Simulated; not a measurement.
# Preparing CdS (P6_3mc) as a host crystal

Aim: the runs on the perfect crystal CdS (P6_3mc) that a defect calculation needs first.

Program: an electronic-structure code. Level of theory: plane-wave PAW DFT, r2SCAN; relaxation of the host's cell and atoms; PAW set soft_1, in the first sound run; inputs show where later runs differ. Results are calculated unless marked as measured.

## (1) The starting structure

It takes space group P6_3mc (No. 186, hexagonal). Conventional cell: a = 4.169 Å, b = 4.169 Å, c = 6.780 Å, α = 90.00°, β = 90.00°, γ = 120.00°. Nearest to Cd lie 4 S at 2.55 Å. Nearest to S lie 4 Cd at 2.55 Å. Farther neighbours and most contacts between anions are not listed.

## (2) Host cell relaxation

Cell and atoms are relaxed together, until forces and stress fall under their thresholds.

cell/input.yaml reads:

```yaml
crystal:
  lattice:
    - [4.1688381, 0.0, 0.0]
    - [-2.084419, 3.6103197, 0.0]
    - [0.0, 0.0, 6.7796174]
  atoms:
    - { symbol: Cd, position: [0.66666667, 0.33333333, 0.50022437] }
    - { symbol: Cd, position: [0.33333333, 0.66666667, 0.00022437] }
    - { symbol: S, position: [0.66666667, 0.33333333, 0.87677563] }
    - { symbol: S, position: [0.33333333, 0.66666667, 0.37677563] }
basis:
  ecutwfc: 500
  xc_grid: 2
hamiltonian:
  xc: r2scan
  pseudopotentials: { kind: paw, paw: { folder: soft_1 } }
kpoints:
  mp_grid: { grid: [8, 8, 4] }
scf:
  occupations: { method: fixed }
  max_iter: 100
relax:
  f_tol: 0.005
  max_steps: 60
  cell: {}
output:
  forces: true
  stress: true
checkpoint:
  write: "../cell.run"
  compress: false
  write_wavefunctions: false
  write_every: 100000
```

The run is started by

```sh
dft run input.yaml --threads 10 --pin off --max-ram 37683MiB --backend cpu --events-out ev --progress --plain --runs-dir out
```

Numbers of over 12 decimals in the logs are rounded to 6 here.

The program printed:

```text
[... repeated set-up lines and file paths are left out, and long positions are rounded to six places ...]
Engine: dft, x86_64-unknown-linux-gnu
Pseudopotentials: kind: paw
Pseudopotential: Cd, paw, valence charge 20, recommended cutoff 500 eV (meta_gga), soft_1/Cd.paw
Pseudopotential: S, paw, valence charge 6, recommended cutoff 500 eV (meta_gga), soft_1/S.paw
Functional definition: r2SCAN
  parameter k0 = 0.174
  parameter k1 = 0.065
  parameter a1 = 4.9479
  exchange = r2scan_x(k0 = k0, k1 = k1, a1 = a1)
  correlation = r2scan_c
Crystal: 4 atoms, lattice volume = 102.039 Å³
Basis set: ecut = 500 eV, 2611 PW (Γ), exchange–correlation on 64×64×100 points (8 copies of the dense FFT grid, shifted against one another)
Bands: 32, of which v1, the nominal top of the filled ones, is band 26 counted from 1 (25 counted from 0)
Symmetry: 12 space group operations
Space group: P63mc (ITA 186), of the structure as read, at distance tolerance 4.7e-5 Å
k-points: 30 of 256 (time reversal used)
Non-local potential: Cd, projectors of the file, l = 0: 3, l = 1: 2, l = 2: 2, l = 3: 1
Non-local potential: S, projectors of the file, l = 0: 2, l = 1: 2, l = 2: 1
PAW form: soft (Blöchl's): semilocal exchange-correlation on the pseudo side does not see the compensation charge
PAW frozen core: Cd, regenerated for the run's functional (the file was generated under x = pbe(κ = 0.804, μ = 0.219515), c = pbe(β = 0.066725))
PAW frozen core: S, regenerated for the run's functional (the file was generated under x = pbe(κ = 0.804, μ = 0.219515), c = pbe(β = 0.066725))
PAW one-centre angular grid: Cd, 590 points (default); XC on 160 Gauss nodes
PAW one-centre angular grid: S, 302 points (default); XC on 160 Gauss nodes
Initial density: superposition of atomic densities (chi_scale 0.1, normalization cell, long waves kept (reshape's long-wave potential 0.00 eV rms))
Initial wavefunctions: pseudopotential atomic-orbital guess
Functional: x = r2scan, c = r2scan; τ floored in thin density (d = 2e-4 eV/Å³)
iter 1 solved again at ethr=1.51e-3 eV; its pass at ethr=3.10e-3 eV (dr2=7.86e-1 eV) is discarded
SCF iter   1: F=—  HF=-18351.326516 eV  |F-HF|=—  |Δ(HF+E_count)|=         —  Δρ=3.12e-2  dr2=7.79e-1  dr2_τ=3.23e-2  ethr=1.51e-3  ⟨swp⟩=1.0  Hψ=4586  notcnv=0  defer=76
preconditioner: auto → Resta (q_TF=auto, 2.438 Å⁻¹)  ε∞=4.1  [insulator: Δε(μ)=1.699 eV  Ē_g=12.473 eV  n_scr=22 (ndim 8)  ℏωp=22.1 eV  f_vac=0.079  ε∞_Penn≈4.1]
SCF iter   2: F=—  HF=-18351.300829 eV  |F-HF|=—  |Δ(HF+E_count)|=   2.57e-2  Δρ=1.57e-2  dr2=1.98e-1  dr2_τ=1.80e-2  ethr=1.50e-3  ⟨swp⟩=3.0  Hψ=1748  notcnv=0  defer=120
SCF iter   3: F=—  HF=-18351.346891 eV  |F-HF|=—  |Δ(HF+E_count)|=   4.61e-2  Δρ=4.88e-3  dr2=2.14e-2  dr2_τ=4.58e-4  ethr=3.81e-4  ⟨swp⟩=2.0  Hψ=1309  notcnv=0  defer=90
automatic band count: iteration 3 solves 31 bands in place of 32: the levels show a gap, and the empty bands left out lie too high to hold charge; the band table lists the bands solved (type scf.n_extra_bands for more)
SCF iter   4: F=—  HF=-18351.349840 eV  |F-HF|=—  |Δ(HF+E_count)|=   2.95e-3  Δρ=8.90e-4  dr2=8.71e-4  dr2_τ=5.54e-5  ethr=4.11e-5  ⟨swp⟩=2.7  Hψ=1523  notcnv=0  defer=60
automatic band count: iteration 4 solves 30 bands in place of 31: the levels show a gap, and the empty bands left out lie too high to hold charge; the band table lists the bands solved (type scf.n_extra_bands for more)
SCF iter   5: F=—  HF=-18351.350334 eV  |F-HF|=—  |Δ(HF+E_count)|=   4.94e-4  Δρ=2.78e-4  dr2=9.00e-5  dr2_τ=5.24e-6  ethr=1.67e-6  ⟨swp⟩=2.1  Hψ=1485  notcnv=0  defer=60
SCF iter   6: F=—  HF=-18351.350410 eV  |F-HF|=—  |Δ(HF+E_count)|=   7.59e-5  Δρ=4.75e-5  dr2=2.86e-6  dr2_τ=1.01e-7  ethr=1.73e-7  ⟨swp⟩=2.6  Hψ=1426  notcnv=0  defer=57
SCF iter   7: F=—  HF=-18351.350413 eV  |F-HF|=—  |Δ(HF+E_count)|=   2.51e-6  Δρ=9.93e-6  dr2=1.01e-7  dr2_τ=2.76e-9  ethr=5.50e-9  ⟨swp⟩=2.2  Hψ=1392  notcnv=0  defer=57
SCF iter   8: F=-18351.350413 eV  HF=-18351.350413 eV  |F-HF|=5.97e-10  |Δ(HF+E_count)|=   8.66e-8  Δρ=1.91e-6  dr2=4.00e-9  dr2_τ=2.59e-10  ethr=1.92e-10  ⟨swp⟩=4.9  Hψ=3309  notcnv=0
SCF 1 converged in 8 iterations: F = -18351.350413 eV  dr2 = 4.00e-9
  greatest PAW one-centre occupation: 1.002 electrons in one spin orbital (limit 2), on the Cd atom at site 1 (counted from 0), in its partial waves of l = 0
relax step   1: F+E_penalty+E_count = -18351.35041303 eV  Δ(F+E_penalty+E_count) = +0.000e0 eV  max|allowed force component| = 6.350e-3 eV/Å  Δτ_max = 0.0000 Å  P = -0.224 GPa  Ω = 102.039 Å³  (8 SCF iters, dr2 threshold 1.00e-7 eV, accepted)
[... the SCF cycles and remarks between the steps are left out from here to the last step ...]
relax step   2: F+E_penalty+E_count = -18351.35085433 eV  Δ(F+E_penalty+E_count) = -4.413e-4 eV  max|allowed force component| = 3.066e-3 eV/Å  Δτ_max = 0.0008 Å  P = +0.026 GPa  Ω = 101.615 Å³  energy of the carried Pulay correction = +1.647e-4 eV  (6 SCF iters, dr2 threshold 1.26e-7 eV, accepted)
Initial wavefunctions: pseudopotential atomic-orbital guess (no wavefunctions were taken with the density)
iter 1 solved again at ethr=4.09e-7 eV; its pass at ethr=3.10e-3 eV (dr2=2.13e-4 eV) is discarded
SCF iter   1: F=—  HF=-18351.350665 eV  |F-HF|=—  |Δ(HF+E_count)|=         —  Δρ=1.13e-5  dr2=3.73e-8  dr2_τ=1.11e-7  ethr=4.09e-7  ⟨swp⟩=4.0  Hψ=6141  notcnv=0  defer=120
eigensolver tolerance schedule: the retry pair's looser diagonalisation over-reported the residual by 5705.42 of it (diagonalisation noise at 3.04 of the residual, at the tolerance the schedule requests for it); [...]
SCF iter   2: F=—  HF=-18351.350688 eV  |F-HF|=—  |Δ(HF+E_count)|=   2.36e-5  Δρ=6.00e-6  dr2=1.54e-8  dr2_τ=1.49e-9  ethr=7.16e-11  ⟨swp⟩=3.5  Hψ=2196  notcnv=0  defer=117
SCF iter   3: F=—  HF=-18351.350688 eV  |F-HF|=—  |Δ(HF+E_count)|=   2.64e-9  Δρ=8.76e-7  dr2=9.29e-10  dr2_τ=2.66e-10  ethr=2.96e-11  ⟨swp⟩=2.0  Hψ=1446  notcnv=0  defer=117
SCF iter   4: F=—  HF=-18351.350688 eV  |F-HF|=—  |Δ(HF+E_count)|=  2.18e-11  Δρ=3.28e-7  dr2=1.27e-10  dr2_τ=1.00e-11  ethr=1.79e-12  ⟨swp⟩=2.0  Hψ=1447  notcnv=0  defer=117
SCF iter   5: F=-18351.350688 eV  HF=-18351.350688 eV  |F-HF|=7.28e-12  |Δ(HF+E_count)|=  8.37e-11  Δρ=1.08e-7  dr2=1.97e-11  dr2_τ=4.45e-13  ethr=1.00e-12  ⟨swp⟩=4.6  Hψ=3211  notcnv=0
SCF 3 converged in 5 iterations: F = -18351.350688 eV  dr2 = 1.97e-11
relax step   3: F+E_penalty+E_count = -18351.35068850 eV  Δ(F+E_penalty+E_count) = +1.658e-4 eV  max|allowed force component| = 3.066e-3 eV/Å  Δτ_max = 0.0000 Å  P = +0.026 GPa  Ω = 101.615 Å³  stress off target by 3.21e-2 GPa  SCF on the basis re-selected at this cell (its energy is not comparable with the rows above)  (5 SCF iters)
basis re-selected at this cell: Δ(F+E_penalty+E_count) = +1.658e-4 eV, ΔP = -0.000 GPa vs the last step (what re-selecting the basis moved, of the pressure what is left beyond the Pulay correction that the steps carried, after the strain that the cell walked [...]
SCF converged after 5 iterations
Free energy (F): -18351.350688 eV
Harris-Foulkes:  -18351.350688 eV  (|F-HF|=7.28e-12)
Internal energy: -18351.350688 eV  (E = F + TS)
E sigma→0 (E₀):  -18351.350688 eV
Fermi energy:    6.310363 eV
--- Per-component energies (eV) ---
  E_band       = -1081.476266
  E_kinetic    = 1091.378477
  E_local      = -8163.551154  (includes V_loc(G=0)·N_el)
  E_nonlocal   = 311.749095
  E_hartree    = 3715.455540
  E_xc         = -464.763345
  E_vxc        = -610.838856  (∫ρ·V_xc dr)
  E_paw        = -9477.937169  (= ΣΔE_a)
  E_vpaw       = -1179.251744  (= ΣTr[D̂ρ^β])
  E_aug_tail   = 0.000017  (compensation charges beyond the density's cutoff)
  E_vtau       = 38.127088  (kinetic-family band-sum trace: ∫τ·v_τ [+ j·A + Jᵃ·Aᵃ] dr)
  E_ewald      = -5362.333087
  E_core_change = -1.349063  (= ΣΔE_core)
  E_smearing   = -0.000000  (= −TS)
  E_closure    = 0.000000  (closes the sum)
  Σ components = -18351.350688   (vs F -18351.350688, Δ=0.00e0)
--- Forces (eV/Å), atoms counted from 1 ---
  atom   1  Cd     0.00000000    -0.00000000    -0.00382440
  atom   2  Cd    -0.00000000     0.00000000    -0.00382440
  atom   3  S      0.00000000    -0.00000000     0.00230704
  atom   4  S     -0.00000000     0.00000000     0.00230704
  max |Σ_I F_I| component: 3.03e-3 eV/Å
--- Stress (GPa, compression-positive) ---
        0.022416       0.000000       0.000000
        0.000000       0.022416       0.000000
        0.000000       0.000000       0.032087
  P = ⅓ Tr σ = 0.0256 GPa (0.256 kbar)
--- Relaxed structure (2 steps of the walk, 2 accepted, 1 SCFs on fresh bases) ---
  F+E_penalty+E_count = -18351.35068850 eV   max|allowed force component| = 3.066e-3 eV/Å   (the final SCF, on the basis selected at the relaxed cell)
  cell:  # Å, volume = 101.6151 Å³
    - [4.163892, -2.8833264533476824e-8, 0]
    - [-2.081946, 3.606036, 0]
    - [0, 0, 6.767507]
  atoms:
    - { symbol: Cd, position: [0.666667, 0.333333, 0.500105] }
    - { symbol: Cd, position: [0.333333, 0.666667, 0.000105] }
    - { symbol: S, position: [0.666667, 0.333333, 0.876895] }
    - { symbol: S, position: [0.333333, 0.666667, 0.376895] }
```

Run time: 3.8 s. Hardware: 10 threads of AMD EPYC 7R13 (Zen 3), shared host; peak memory 0.62 GiB.

Relaxation path:

```csv
step,energy less that of the first step (eV),largest force component (eV/Å),pressure (GPa),volume (Å³)
1,0.0000,0.0063,-0.22,102.04
2,-0.0004,0.0031,0.03,101.62
3*,-0.0003,0.0031,0.03,101.62
```

Relaxation steps marked * repeat the geometry before them on a plane-wave basis chosen anew for their cell, so energy and pressure can jump there.

Forces are held to the 12 operations that the run works with; a distortion that breaks them can't arise in this run.

```csv
"conventional cell, symmetrised",before,after,change
a (Å),4.169,4.164,-0.1 %
b (Å),4.169,4.164,-0.1 %
c (Å),6.780,6.768,-0.2 %
volume (Å³/atom),25.51,25.40,-0.4 %
```

Numbers from this step:

```
pressure : 0.02564 GPa
```

## (3) Dielectric tensors of the host

The response to a uniform electric field gives the electronic dielectric tensor.

This step: plane-wave PAW DFPT, PBEsol; dielectric tensors, Born charges and zone-centre modes of the host; PAW set soft_1.

eps/input.yaml reads:

```yaml
crystal:
  lattice:
    - [4.1638921076, -2.88e-08, 0.0]
    - [-2.0819460288, 3.6060363582, 0.0]
    - [0.0, 0.0, 6.7675065825]
  atoms:
    - { symbol: Cd, position: [0.6666666667, 0.3333333333, 0.5001052306] }
    - { symbol: Cd, position: [0.3333333333, 0.6666666667, 0.0001052306] }
    - { symbol: S, position: [0.6666666667, 0.3333333333, 0.8768947694] }
    - { symbol: S, position: [0.3333333333, 0.6666666667, 0.3768947694] }
basis:
  ecutwfc: 420
hamiltonian:
  xc: pbesol
  pseudopotentials: { kind: paw, paw: { folder: soft_1 }, xc_functional: pbe }
kpoints:
  mp_grid: { grid: [7, 7, 4] }
scf:
  occupations: { method: fixed }
  max_iter: 100
phonons:
  method: dfpt
  dielectric: true
  rigid_motions: translations
```

The program printed:

```text
[...]
Crystal: 4 atoms, lattice volume = 101.615 Å³
Basis set: ecut = 420 eV, 1985 PW (Γ), exchange–correlation on 60×60×96 points (8 copies of the dense FFT grid, shifted against one another)
Bands: 32, of which v1, the nominal top of the filled ones, is band 26 counted from 1 (25 counted from 0)
Symmetry: 12 space group operations
k-points: 60 of 196 (irreducible under 2 space group operations, time reversal used)
[...]
SCF iter   1: F=—  HF=-18140.678970 eV  |F-HF|=—  |Δ(HF+E_count)|=         —  Δρ=2.53e-2  dr2=4.98e-1  ethr=3.10e-3  ⟨swp⟩=5.0  Hψ=6750  notcnv=0  defer=238
[...]
SCF iter  10: F=-18140.570082 eV  HF=-18140.570082 eV  |F-HF|=4.00e-11  |Δ(HF+E_count)|=  7.75e-10  Δρ=1.28e-7  dr2=1.63e-11  ethr=1.00e-12  ⟨swp⟩=15.0  Hψ=13452  notcnv=0
SCF 1 converged in 10 iterations: F = -18140.570082 eV  dr2 = 1.63e-11
[...]
NSCF: frozen V_eff on 6 k-points
DFPT response loops at Γ: preconditioner auto → Resta (q_TF=auto, 2.440 Å⁻¹)  ε∞=7.6 (no band partly filled); β = 1.00, the filter's whole step (`scf.mixing.beta` (0.50) is not read by the response loops at its default; [...]
── the response to a field inside a basis, on 10×10×6 k-points: an SCF that follows is theirs, and a resumed run solves both again ──
Bands: 27, of which v1, the nominal top of the filled ones, is band 26 counted from 1 (25 counted from 0)
k-points: 90
[...]
Eigensolver: Dense (90 Hₖ)
SCF iter   1: F=—  HF=-18140.553062 eV  |F-HF|=—  |Δ(HF+E_count)|=         —  Δρ=1.45e-4  dr2=5.15e-6  ethr=1.00e-1
[...]
SCF iter   4: F=-18140.553066 eV  HF=-18140.553066 eV  |F-HF|=3.11e-8  |Δ(HF+E_count)|=   3.51e-8  Δρ=4.04e-6  dr2=3.16e-8  ethr=3.03e-10
SCF 1 converged in 4 iterations: F = -18140.553066 eV  dr2 = 3.16e-8
[...]
WARN: field response: ε∞ stands inside a basis, on 10×10×6 points; [...]
SCF converged after 10 iterations
Free energy (F): -18140.570082 eV
[...]
Internal energy: -18140.570082 eV  (E = F + TS)
E sigma→0 (E₀):  -18140.570082 eV
Fermi energy:    6.469002 eV
[...]
--- Band table (eV; the first three rows and the last of 60) ---
[...]
[... further k-points left out ...]
--- Phonons (Γ-DFPT): 4 representative perturbations + reference, on 60 of 196 k-points (Σ response iterations 13) ---
  k mesh reduced under 2 symmetry operations, with k and −k counted as one. Each operation leaves every solved perturbation unchanged. A smaller set is not considered because the run solves the response to a homogeneous field
  ASR residual: 4.754e-5 → 0.000e0 eV/Å²; symmetrization residual: 4.407e-6 eV/Å²
  ASR residual per site (eV/Å²): 4.75e-5 4.75e-5 3.71e-5 3.71e-5
  Γ frequencies (cm⁻¹): 0.00 0.00 0.00 44.57 44.57 129.67 216.93 224.47 224.47 236.52 236.52 283.76
  ε∞ (high-frequency dielectric tensor):
        6.285693     0.000000    -0.000000
        0.000000     6.285693     0.000000
        0.000000     0.000000     6.378701
  ε⁰ (static dielectric tensor: ions relaxed, cell fixed):
        9.815848     0.000000     0.000000
        0.000000     9.815848     0.000000
        0.000000     0.000000    10.485711
  ε⁰ − ε∞ (ionic part):
        3.530154     0.000000     0.000000
        0.000000     3.530154     0.000000
        0.000000     0.000000     4.107009
  softest optical mode at Γ: 44.57 cm⁻¹; the repairs (sum rule, projections) moved no ω² at Γ by more than (0.87 cm⁻¹)²
  Born effective charges Z* (e; rows j = field, columns β = displacement):
    site 0:
         2.14043   -0.00000    0.00000
        -0.00000    2.14043    0.00000
         0.00000    0.00000    2.23114
    site 1:
         2.14043   -0.00000   -0.00000
         0.00000    2.14043   -0.00000
        -0.00000   -0.00000    2.23114
    site 2:
        -2.14043    0.00000    0.00000
         0.00000   -2.14043   -0.00000
        -0.00000    0.00000   -2.23114
    site 3:
        -2.14043    0.00000    0.00000
        -0.00000   -2.14043   -0.00000
         0.00000   -0.00000   -2.23114
  Z* charge neutrality: 4.620e-3 e pre-enforcement
  solved inside a basis spanned on kpoints, on 10×10×6 k-points transformed towards the longest dipole: ε∞ is read to err by 2.5e-2, Z* by 2.3e-2 e (field_mesh: kpoints solves on kpoints); Z* is corrected for what the basis lacks
  optical modes at Γ without the LO–TO term, one row a degenerate level:
      ω (cm⁻¹)  modes    IR ((D/Å)²/amu)
         44.57      2             0.0000
        129.67      1             0.0000
        216.93      1             9.2077
        224.47      2            16.9484
        236.52      2             0.0000
        283.76      1             0.0000
  optical modes at Γ + LO–TO along q̂ = [1.0000, 0.0000, 0.0000]:
      ω (cm⁻¹)  modes    IR ((D/Å)²/amu)
         44.57      2             0.0000
        129.67      1             0.0000
        216.93      1             9.2077
        224.47      1             8.4742
        236.52      2             0.0000
        280.51      1             8.4742
        283.76      1             0.0000
  optical modes at Γ + LO–TO along q̂ = [0.0000, 1.0000, 0.0000]:
      ω (cm⁻¹)  modes    IR ((D/Å)²/amu)
         44.57      2             0.0000
        129.67      1             0.0000
        216.93      1             9.2077
        224.47      1             8.4742
        236.52      2             0.0000
        280.51      1             8.4742
        283.76      1             0.0000
  optical modes at Γ + LO–TO along q̂ = [0.0000, 0.0000, 1.0000]:
      ω (cm⁻¹)  modes    IR ((D/Å)²/amu)
         44.57      2             0.0000
        129.67      1             0.0000
        224.47      2            16.9484
        236.52      2             0.0000
        278.13      1             9.2077
        283.76      1             0.0000
```

The job ended after 21 s (10 threads; peak memory 1.2 GiB).

Electronic dielectric tensor:

```
6.29 0.00 0.00
0.00 6.29 0.00
0.00 0.00 6.38
```

Static dielectric tensor:

```
 9.82  0.00  0.00
 0.00  9.82  0.00
 0.00  0.00 10.49
```

The principal values of the electronic dielectric tensor are 6.29, 6.29 and 6.38. The principal values of the static dielectric tensor are 9.82, 9.82 and 10.49.

## (4) Primitive cell on a dense mesh

A dense mesh gives the host's converged energy, against which the supercell's sampling is tested.

This step: plane-wave PAW DFT, r2SCAN; single point of the host's primitive cell on a dense mesh; PAW set soft_1.

dense/input.yaml reads:

```yaml
crystal:
  lattice:
    - [4.1638921076, -2.88e-08, 0.0]
    - [-2.0819460288, 3.6060363582, 0.0]
    - [0.0, 0.0, 6.7675065825]
  atoms:
    - { symbol: Cd, position: [0.6666666667, 0.3333333333, 0.5001052306] }
    - { symbol: Cd, position: [0.3333333333, 0.6666666667, 0.0001052306] }
    - { symbol: S, position: [0.6666666667, 0.3333333333, 0.8768947694] }
    - { symbol: S, position: [0.3333333333, 0.6666666667, 0.3768947694] }
basis:
  ecutwfc: 500
  xc_grid: 2
hamiltonian:
  xc: r2scan
  pseudopotentials: { kind: paw, paw: { folder: soft_1 } }
kpoints:
  mp_grid: { grid: [8, 8, 4] }
scf:
  occupations: { method: fermi_dirac, width: 0.01 }
  max_iter: 80
```

The program printed:

```text
[...]
Crystal: 4 atoms, lattice volume = 101.615 Å³
Basis set: ecut = 500 eV, 2575 PW (Γ), exchange–correlation on 64×64×100 points (8 copies of the dense FFT grid, shifted against one another)
Bands: 30, of which v1, the nominal top of the filled ones, is band 26 counted from 1 (25 counted from 0)
Symmetry: 12 space group operations
[...]
k-points: 30 of 256 (time reversal used)
[...]
SCF iter   8: F=-18351.350688 eV  HF=-18351.350688 eV  |F-HF|=4.80e-10  |Δ(HF+E_count)|=   1.06e-7  Δρ=2.46e-6  dr2=6.43e-9  dr2_τ=2.96e-10  ethr=1.95e-10  ⟨swp⟩=3.0  Hψ=2146  notcnv=0
SCF 1 converged in 8 iterations: F = -18351.350688 eV  dr2 = 6.43e-9
[...]
SCF converged after 8 iterations
Free energy (F): -18351.350688 eV
[...]
Internal energy: -18351.350688 eV  (E = F + TS)
E sigma→0 (E₀):  -18351.350688 eV
Fermi energy:    7.127723 eV
[...]
```

It took 1.4 s on 10 threads; peak memory 0.56 GiB.

(Part 1 of 3 ends here.)

[Logs are printed without paths, hosts, clocks, repeated set-up lines and the standing remarks that a program may print on its own settings, such as how far it seeks lower states.]

[Hosts, paths, dates, database ids (printed as entryN), source tags and the programs' standing remarks are cut or masked in the printed files.]

[Runs of the host that timed out are not shown.]

[For some hosts the program warned that the k-mesh of the response run may be too coarse for force constants and the static dielectric constant; such warnings are not always shown.]
